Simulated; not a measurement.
# Re in Pt(111), 2x2: scattering by a point defect

Wanted: the reflection from a plane of defects, Re in Pt(111), 2x2, and the resistivity it implies.

Program: an electronic-structure code. Level of theory: plane-wave DFT, PBE, PAW files; ballistic transport by layer matching (Landauer), zero bias; PAW set soft_1. Results are calculated unless marked as measured.

### 1. Set-up

The cell holds 44 atoms: 43 Pt and 1 Re. Cell: a = 5.546 Å, b = 5.546 Å, c = 24.958 Å, α = 86.8°, β = 93.2°, γ = 120.0°. It derives from Pt. Regions: lead, 24 atoms (24 Pt); scattering region, 20 atoms (19 Pt and 1 Re). The structure is stacked along c, and the current runs across the ab planes.

### 2. Transmission at ideal sites

The defect sits in one plane of the supercell, all atoms on ideal sites; the layers about the cell's end are the lead. The mesh across the current, 12×12, is finer than the density's, because channels open and close sharply across the zone. Energies from -0.1 to 0.1 eV in steps of 0.05 eV are too few for the program's thermal sum, so it prints no conductance; for a metal the transmission near the Fermi level serves, at a fraction of the cost.

input.yaml

```yaml
crystal:
  lattice:
    - [5.5462627489, 0.0, 0.0]
    - [-2.7731313745, 4.8032044366, 0.0]
    - [-1.3865656872, 0.8005340728, 24.9067751428]
  atoms:
    - { symbol: Pt, position: [0.0075757576, 0.9924242424, 0.0454545455] }
    - { symbol: Pt, position: [0.0075757576, 0.4924242424, 0.0454545455] }
    - { symbol: Pt, position: [0.5075757576, 0.9924242424, 0.0454545455] }
    - { symbol: Pt, position: [0.5075757576, 0.4924242424, 0.0454545455] }
    - { symbol: Pt, position: [0.1893939394, 0.3106060606, 0.1363636364] }
    - { symbol: Pt, position: [0.1893939394, 0.8106060606, 0.1363636364] }
    - { symbol: Pt, position: [0.6893939394, 0.3106060606, 0.1363636364] }
    - { symbol: Pt, position: [0.6893939394, 0.8106060606, 0.1363636364] }
    - { symbol: Pt, position: [0.3712121212, 0.1287878788, 0.2272727273] }
    - { symbol: Pt, position: [0.3712121212, 0.6287878788, 0.2272727273] }
    - { symbol: Pt, position: [0.8712121212, 0.1287878788, 0.2272727273] }
    - { symbol: Pt, position: [0.8712121212, 0.6287878788, 0.2272727273] }
    - { symbol: Pt, position: [0.053030303, 0.946969697, 0.3181818182] }
    - { symbol: Pt, position: [0.053030303, 0.446969697, 0.3181818182] }
    - { symbol: Pt, position: [0.553030303, 0.946969697, 0.3181818182] }
    - { symbol: Pt, position: [0.553030303, 0.446969697, 0.3181818182] }
    - { symbol: Pt, position: [0.2348484848, 0.2651515152, 0.4090909091] }
    - { symbol: Pt, position: [0.2348484848, 0.7651515152, 0.4090909091] }
    - { symbol: Pt, position: [0.7348484848, 0.2651515152, 0.4090909091] }
    - { symbol: Pt, position: [0.7348484848, 0.7651515152, 0.4090909091] }
    - { symbol: Re, position: [0.4166666667, 0.0833333333, 0.5] }
    - { symbol: Pt, position: [0.4166666667, 0.5833333333, 0.5] }
    - { symbol: Pt, position: [0.9166666667, 0.0833333333, 0.5] }
    - { symbol: Pt, position: [0.9166666667, 0.5833333333, 0.5] }
    - { symbol: Pt, position: [0.0984848485, 0.9015151515, 0.5909090909] }
    - { symbol: Pt, position: [0.0984848485, 0.4015151515, 0.5909090909] }
    - { symbol: Pt, position: [0.5984848485, 0.9015151515, 0.5909090909] }
    - { symbol: Pt, position: [0.5984848485, 0.4015151515, 0.5909090909] }
    - { symbol: Pt, position: [0.2803030303, 0.2196969697, 0.6818181818] }
    - { symbol: Pt, position: [0.2803030303, 0.7196969697, 0.6818181818] }
    - { symbol: Pt, position: [0.7803030303, 0.2196969697, 0.6818181818] }
    - { symbol: Pt, position: [0.7803030303, 0.7196969697, 0.6818181818] }
    - { symbol: Pt, position: [0.4621212121, 0.0378787879, 0.7727272727] }
    - { symbol: Pt, position: [0.4621212121, 0.5378787879, 0.7727272727] }
    - { symbol: Pt, position: [0.9621212121, 0.0378787879, 0.7727272727] }
    - { symbol: Pt, position: [0.9621212121, 0.5378787879, 0.7727272727] }
    - { symbol: Pt, position: [0.1439393939, 0.8560606061, 0.8636363636] }
    - { symbol: Pt, position: [0.1439393939, 0.3560606061, 0.8636363636] }
    - { symbol: Pt, position: [0.6439393939, 0.8560606061, 0.8636363636] }
    - { symbol: Pt, position: [0.6439393939, 0.3560606061, 0.8636363636] }
    - { symbol: Pt, position: [0.3257575758, 0.1742424242, 0.9545454545] }
    - { symbol: Pt, position: [0.3257575758, 0.6742424242, 0.9545454545] }
    - { symbol: Pt, position: [0.8257575758, 0.1742424242, 0.9545454545] }
    - { symbol: Pt, position: [0.8257575758, 0.6742424242, 0.9545454545] }
kpoints:
  mp_grid: { grid: [5, 5, 1] }
hamiltonian:
  xc: pbe
  pseudopotentials: { kind: paw, paw: { folder: soft_1 } }
scf:
  occupations: { method: fermi_dirac, width: 0.1 }
output:
  transmission: { leads: [[0, 4]], kmesh: [12, 12], e_range: [-0.1, 0.1], de: 0.05 }
  write_potential: true
  write_density: true
  volumetric_format: npy
  elf: true
```

Command:

```sh
dft run input.yaml --threads 4 --pin off --max-ram 15360MiB --backend cpu --events-out ev --progress --plain --runs-dir out
```

Numbers of over 12 decimals in the logs are rounded to 6 here.

What it wrote:

```text
Engine: dft, aarch64-unknown-linux-gnu
Pseudopotentials: kind: paw
Pseudopotential: Pt, paw, valence charge 18, recommended cutoff 420 eV (normal), soft_1/Pt.paw
Pseudopotential: Re, paw, valence charge 15, recommended cutoff 420 eV (normal), soft_1/Re.paw
Functional definition: PBE
  parameter kappa = 0.804
  parameter beta = 0.066725
  exchange = pbe_x(kappa = kappa, mu = beta*pi^2/3)
  correlation = pbe_c(beta = beta)
Crystal: 44 atoms, lattice volume = 663.512 Å³
Basis set: ecut = 420 eV, 13001 PW (Γ)
Bands: 474, of which v1, the nominal top of the filled ones, is band 395 counted from 1 (394 counted from 0)
Symmetry: 4 space group operations
Space group: C2/m (ITA 12), of the structure as read, at distance tolerance 8.7e-5 Å
k-points: 9 of 25
Non-local potential: Pt, projectors of the file, l = 0: 3, l = 1: 2, l = 2: 2, l = 3: 1
Non-local potential: Re, projectors of the file, l = 0: 3, l = 1: 2, l = 2: 2, l = 3: 1
PAW form: soft (Blöchl's): semilocal exchange-correlation on the pseudo side does not see the compensation charge
PAW one-centre angular grid: Pt, 590 points (default); XC on 64 Gauss nodes
PAW one-centre angular grid: Re, 590 points (default); XC on 64 Gauss nodes
Initial density: superposition of atomic densities (chi_scale 0.1, normalization cell, long waves 63 % of neutral atoms (reshape's long-wave potential 1.63 eV rms, cloud 2.87 Å wide))
Initial wavefunctions: pseudopotential atomic-orbital guess
Functional: x = pbe(κ = 0.804, μ = 0.219515), c = pbe(β = 0.066725)
SCF iter   1: F=—  HF=-549468.210715 eV  |F-HF|=—  |Δ(HF+E_count)|=         —  Δρ=1.34e-1  dr2=2.64e3  ethr=3.10e-3  ⟨swp⟩=5.0  Hψ=12992  notcnv=0  defer=200
preconditioner: auto → Kerker (q_TF=auto, 2.808 Å⁻¹)  [metal: Δε(μ)=0.018 eV  Ē_g=8.460 eV  σ=0.100 eV  W_gap=0.05  n_scr=272 (ndim 8)  ℏωp=30.1 eV  f_vac=0.000  D(μ)=47.14/eV (n_scr^D=530)]
SCF iter   2: F=—  HF=-549439.087397 eV  |F-HF|=—  |Δ(HF+E_count)|=    2.91e1  Δρ=5.82e-2  dr2=6.28e2  ethr=3.10e-3  ⟨swp⟩=2.0  Hψ=7254  notcnv=0  defer=369
SCF iter   3: F=—  HF=-549433.491425 eV  |F-HF|=—  |Δ(HF+E_count)|=    5.60e0  Δρ=3.39e-2  dr2=3.22e1  ethr=3.10e-3  ⟨swp⟩=2.9  Hψ=8004  notcnv=0  defer=375
SCF iter   4: F=—  HF=-549432.442693 eV  |F-HF|=—  |Δ(HF+E_count)|=    1.05e0  Δρ=1.80e-2  dr2=7.45e1  ethr=3.10e-3  ⟨swp⟩=2.0  Hψ=6143  notcnv=0  defer=382  recentre
SCF iter   5: F=—  HF=-549432.006574 eV  |F-HF|=—  |Δ(HF+E_count)|=   4.36e-1  Δρ=4.17e-3  dr2=4.22e0  ethr=3.10e-3  ⟨swp⟩=1.0  Hψ=4000  notcnv=0  defer=382
SCF iter   6: F=—  HF=-549431.952355 eV  |F-HF|=—  |Δ(HF+E_count)|=   5.42e-2  Δρ=1.78e-3  dr2=1.29e0  ethr=5.35e-4  ⟨swp⟩=1.1  Hψ=4118  notcnv=0  defer=384
SCF iter   7: F=—  HF=-549431.942772 eV  |F-HF|=—  |Δ(HF+E_count)|=   9.58e-3  Δρ=3.76e-4  dr2=5.45e-2  ethr=1.64e-4  ⟨swp⟩=1.0  Hψ=3882  notcnv=0  defer=384
SCF iter   8: F=—  HF=-549431.942427 eV  |F-HF|=—  |Δ(HF+E_count)|=   3.45e-4  Δρ=8.13e-5  dr2=5.29e-4  ethr=6.91e-6  ⟨swp⟩=1.1  Hψ=4002  notcnv=0  defer=384
SCF iter   9: F=—  HF=-549431.942398 eV  |F-HF|=—  |Δ(HF+E_count)|=   2.88e-5  Δρ=2.98e-5  dr2=3.38e-5  ethr=6.70e-8  ⟨swp⟩=1.2  Hψ=3884  notcnv=0  defer=384
SCF iter  10: F=—  HF=-549431.943213 eV  |F-HF|=—  |Δ(HF+E_count)|=   8.15e-4  Δρ=5.69e-6  dr2=1.88e-6  ethr=4.28e-9  ⟨swp⟩=1.1  Hψ=4175  notcnv=0  defer=384
SCF iter  11: F=—  HF=-549431.943213 eV  |F-HF|=—  |Δ(HF+E_count)|=   3.97e-8  Δρ=1.24e-6  dr2=1.81e-7  ethr=2.39e-10  ⟨swp⟩=1.2  Hψ=3953  notcnv=0  defer=384
SCF iter  12: F=-549431.943213 eV  HF=-549431.943213 eV  |F-HF|=1.50e-8  |Δ(HF+E_count)|=   2.56e-9  Δρ=3.96e-7  dr2=1.56e-8  ethr=1.27e-11  ⟨swp⟩=8.3  Hψ=13026  notcnv=0
SCF 1 converged in 12 iterations: F = -549431.943213 eV  dr2 = 1.56e-8
  greatest PAW one-centre occupation: 1.000 electrons in one spin orbital (limit 2), on the Pt atom at site 23 (counted from 0), in its partial waves of l = 0
transmission: 192 of 1892 steps passed
transmission: 380 of 1892 steps passed
[...]
transmission: 1892 of 1892 steps passed
SCF converged after 12 iterations
Free energy (F): -549431.943213 eV
Harris-Foulkes:  -549431.943213 eV  (|F-HF|=1.50e-8)
Internal energy: -549429.585550 eV  (E = F + TS)
E sigma→0 (E₀):  -549430.764381 eV
Entropy (-TS):   -2.357663 eV (-53.583 meV/atom)
Fermi energy:    23.456759 eV
--- Per-component energies (eV) ---
  E_band       = -5604.615496
  E_kinetic    = 26207.219247
  E_local      = -62207.344999  (includes V_loc(G=0)·N_el)
  E_nonlocal   = 8845.275820
  E_hartree    = 23664.980116
  E_xc         = -10357.857438
  E_vxc        = -11975.443913  (∫ρ·V_xc dr)
  E_paw        = -416510.950032  (= ΣΔE_a)
  E_vpaw       = -13804.331056  (= ΣTr[D̂ρ^β])
  E_aug_tail   = 0.047992  (compensation charges beyond the density's cutoff)
  E_ewald      = -119070.956256
  E_smearing   = -2.357663  (= −TS)
  E_closure    = -0.000000  (closes the sum)
  Σ components = -549431.943213   (vs F -549431.943213, Δ=0.00e0)
--- Band table (eV; the first three rows and the last of 9) ---
  k-point 0: bands = [... 391 lower, 23.6254, 23.6600, 23.6617, 23.6775, 23.7117, 23.7200, 23.7238, 23.7449, ... 75 higher]
  k-point 1: bands = [... 391 lower, 23.4370, 23.4594, 23.4825, 23.5179, 23.5342, 23.5627, 23.5960, 23.6151, ... 75 higher]
  k-point 2: bands = [... 391 lower, 23.4017, 23.4115, 23.4415, 23.4700, 23.5030, 23.5139, 23.5441, 23.5826, ... 75 higher]
  k-point 8: bands = [... 391 lower, 23.4025, 23.4581, 23.4851, 23.5007, 23.5335, 23.5431, 23.5752, 23.5980, ... 75 higher]
--- Transmission ---
  basis      : 241 plane waves across, 44 finite elements along
  points     : 43, standing for a mesh of 12 x 12
  energies   : 5 from -0.100000 to 0.100000 eV about the Fermi level, 0.050000 eV apart; the leads are filled to 0.000000 eV, and channels, transmission and decay are at 0.000000 eV
  crystal 0  : Pt4, at the sites [0, 4], period 2.2643 Å, over 22.64 Å; its Hamiltonian steps by up to 4.7 meV
    offset         : up to 0.0000 Å between an atom of the period and one for which it stands
    channels       : 7.368056e0 a spin
    conductance    : none, the energies end too early or step too widely for 300 K: set another output.transmission.e_range or a lower de, or, where they end at an eighth of basis.ecutwfc, a higher one
  junction   : crystal 0 to crystal 0, 0.70 to 23.34 Å
    transmission   : 4.378654e0 a spin
    conductance    : none, the energies end too early or step too widely for 300 K: set another output.transmission.e_range or a lower de, or, where they end at an eighth of basis.ecutwfc, a higher one
```

The job ended after 7 min (4 threads of Arm Neoverse V1, shared host; peak memory 5.8 GiB; 25 min of CPU time).

This run has no spin polarisation although its electron count is odd.

This step gave:

* free energy: -549431.9432 eV
* energy at zero smearing: -549430.7644 eV
* Fermi energy: 23.46 eV
* cell area: 26.64 Å²
* transmission per spin nearest the Fermi level: 4.379
* open channels per spin nearest the Fermi level: 7.368
* step of the lead's potential: 4.7 meV

Per spin. The transmission, zone mean by energy, zero at the Fermi level:

| energy (eV) | transmission, zone mean |
| --- | --- |
| -0.1000 | 5.06 |
| -0.0500 | 4.79 |
| 0.0000 | 4.38 |
| 0.0500 | 3.84 |
| 0.1000 | 3.26 |

Per spin. Table of open channels, zone mean, lead by energy, zero at the Fermi level:

| energy (eV) | open channels, zone mean, lead |
| --- | --- |
| -0.1000 | 7.89 |
| -0.0500 | 7.60 |
| 0.0000 | 7.37 |
| 0.0500 | 5.98 |
| 0.1000 | 5.35 |

Transmission over k1 and k2. At 0.0000 eV from the Fermi level.

Ten even steps from '_' (1.20) to '@' (6.11):
```
@@@@%%++++%%@@@@--::::--
==%%@@**++**@@%%==::__::
**++**%%++++%%**++**::::
==++++++%%--%%++++++==--
@@%%**++--@@@@--++**%%@@
%%@@@@%%%%@@--@@%%%%@@@@
@@@@%%**++--@@@@--++**%%
==--==++++++%%--%%++++++
**::::**++**%%++++%%**++
==::__::==%%@@**++**@@%%
@@--::::--@@@@%%++++%%@@
%%@@==**==@@%%@@==**==@@
```
Columns: k1 (b1) from -0.5 to 0.417; rows upwards: k2 (b2) from -0.5 to 0.417.

Open channels over k1 and k2. At 0.0000 eV from the Fermi level.

Ten even steps from '_' (3.0) to '@' (11.0):
```
%%****----****%%--------
++****++--++****++--__--
##--++**----**++--##----
++------%%..%%------++--
%%**++--..@@@@..--++**%%
%%******%%@@::@@%%******
%%%%**++--..@@@@..--++**
++--++------%%..%%------
##----##--++**----**++--
++--__--++****++--++****
%%--------%%****----****
%%%%++##++%%%%%%++##++%%
```
Columns: k1 (b1) from -0.5 to 0.417; rows upwards: k2 (b2) from -0.5 to 0.417.

Electrostatic potential energy in the ca plane at fractional y = 0.083, with atoms of Re and Pt within 0.2 Å of it. With pseudopotentials it is smooth inside the atoms' cores, unlike the true potential.

Ten even steps from '0' (-44 eV) to '9' (26 eV), each cell a mean:
```
99998521479999999999999510017999999999999840
99997200169999999999999500027999999999899973
99997200169999999999999731258998899986578997
99998522489977899988899976789987789974247999
99999877899743589976789999999986689974248999
88999999999632489976789988889987789986578985
88999988999744689988899863368999999999899961
99999744689987899999999620027999999999999840
99998300269999999999998500016999999999999951
99997200169999999999999610037999999998789985
99998300279988999998999853479998889985458999
99999744699865689987789988899986689973247999
99999988999732489976689999999986689974358998
88999999999632589987799986689998899998789973
99999877899866799998999841148999999999999850
```
Columns run along c (16.0 Å, from fractional 0.13 to 0.78 of the cell; values clipped at the 3rd and 97th percentile), rows up along a (5.5 Å). Atoms in or near the plane, at fractional coordinates: Re at (0.50, 0.42), Pt at (0.50, 0.92).

ELF in the ca plane at fractional y = 0.083, with atoms of Re and Pt within 0.2 Å of it. It is the smooth field of the valence electrons, not physical close to the nuclei.

Values, 8 rows by 16 columns, each cell a mean:
```
0.26 0.30 0.55 0.35 0.25 0.20 0.19 0.25 0.38 0.58 0.32 0.25 0.17 0.22 0.25 0.41
0.25 0.31 0.57 0.36 0.26 0.23 0.22 0.26 0.32 0.47 0.27 0.29 0.24 0.36 0.35 0.27
0.26 0.23 0.33 0.26 0.43 0.35 0.29 0.34 0.27 0.31 0.27 0.37 0.27 0.40 0.39 0.27
0.26 0.21 0.30 0.26 0.41 0.33 0.26 0.30 0.31 0.51 0.29 0.28 0.21 0.25 0.26 0.41
0.26 0.30 0.55 0.35 0.25 0.20 0.19 0.27 0.42 0.63 0.33 0.26 0.17 0.22 0.25 0.41
0.25 0.31 0.57 0.36 0.26 0.22 0.22 0.28 0.32 0.52 0.29 0.29 0.24 0.36 0.35 0.27
0.26 0.23 0.33 0.26 0.43 0.35 0.29 0.35 0.27 0.30 0.27 0.37 0.27 0.40 0.39 0.27
0.26 0.21 0.30 0.26 0.40 0.33 0.26 0.28 0.30 0.46 0.28 0.27 0.21 0.25 0.26 0.41
```
Columns run along c (16.0 Å, from fractional 0.13 to 0.78 of the cell), rows up along a (5.5 Å). Atoms in or near the plane, at fractional coordinates: Re at (0.50, 0.42), Pt at (0.50, 0.92).

Valence density in the ca plane at fractional y = 0.083, with atoms of Re and Pt within 0.2 Å of it. It is the smooth field of the valence electrons, not physical close to the nuclei.

Values in units of 1e0 e/Å³, 8 rows by 16 columns, each cell a mean:
```
0.3 0.7 6.0 1.5 0.4 0.3 0.2 0.3 2.2 9.1 1.1 0.3 0.2 0.3 0.3 2.7
0.3 0.9 6.9 1.5 0.4 0.3 0.3 0.4 1.0 3.5 0.5 0.6 0.4 1.3 1.3 0.5
0.4 0.3 0.9 0.4 2.1 1.2 0.6 1.0 0.3 0.4 0.3 1.1 0.5 1.8 1.6 0.5
0.5 0.3 0.7 0.4 1.8 1.0 0.5 0.6 0.6 2.4 0.5 0.5 0.3 0.4 0.4 2.6
0.3 0.7 6.0 1.5 0.4 0.2 0.2 0.3 1.8 6.3 0.9 0.3 0.2 0.3 0.3 2.7
0.3 0.9 6.9 1.5 0.4 0.3 0.3 0.4 0.8 2.7 0.5 0.6 0.4 1.3 1.3 0.5
0.4 0.3 0.9 0.4 2.1 1.2 0.6 1.0 0.3 0.4 0.3 1.1 0.5 1.8 1.6 0.5
0.5 0.3 0.7 0.4 1.8 1.0 0.5 0.6 0.8 3.1 0.5 0.5 0.3 0.4 0.4 2.6
```
Columns run along c (16.0 Å, from fractional 0.13 to 0.78 of the cell), rows up along a (5.5 Å). Atoms in or near the plane, at fractional coordinates: Re at (0.50, 0.42), Pt at (0.50, 0.92).

Over the solved energies the transmission per spin lies between 3.26 and 5.06, out of 6.84 channels of the lead on average (up to 7.89).

### 3. Resistance at ideal sites

This step: plane-wave DFT, PBE, PAW files; ballistic transport by layer matching (Landauer), zero bias; area resistance of the defect plane and resistivity an atomic per cent; PAW set soft_1.

Numbers from this step:

| Item | Value |
| --- | --- |
| area resistance | 0.3005 fΩ m² |
| T over the leads' mean channel count | 0.6210 |
| resistivity per at.% scaled from this dense plane, with the factor 3/4 for isotropic scattering | 3.982 µΩ cm |

Averaged over the energies near the Fermi level, 62.1 % of the channels pass, which makes 0.301 fΩ m².

By hand, with T and the leads' channels N averaged over the energies near the Fermi level: RA = A (h/2e²)(1/T − 1/N) = 26.64×10⁻²⁰ m² × 12 906 Ω × (1/4.336 − 1/6.981) = 0.301 fΩ m². Per atomic per cent: RA × A / V_atom × 0.01 × 3/4 = 3.98 µΩ cm, with the host's V_atom = 15.08 Å³.

(Part 1 of 2 ends here.)

[Logs are printed without paths, hosts, clocks, repeated set-up lines and the standing remarks that a program may print on its own settings, such as how far it seeks lower states.]

[Hosts, paths, dates, database ids (printed as entryN), source tags and the programs' standing remarks are cut or masked in the printed files.]
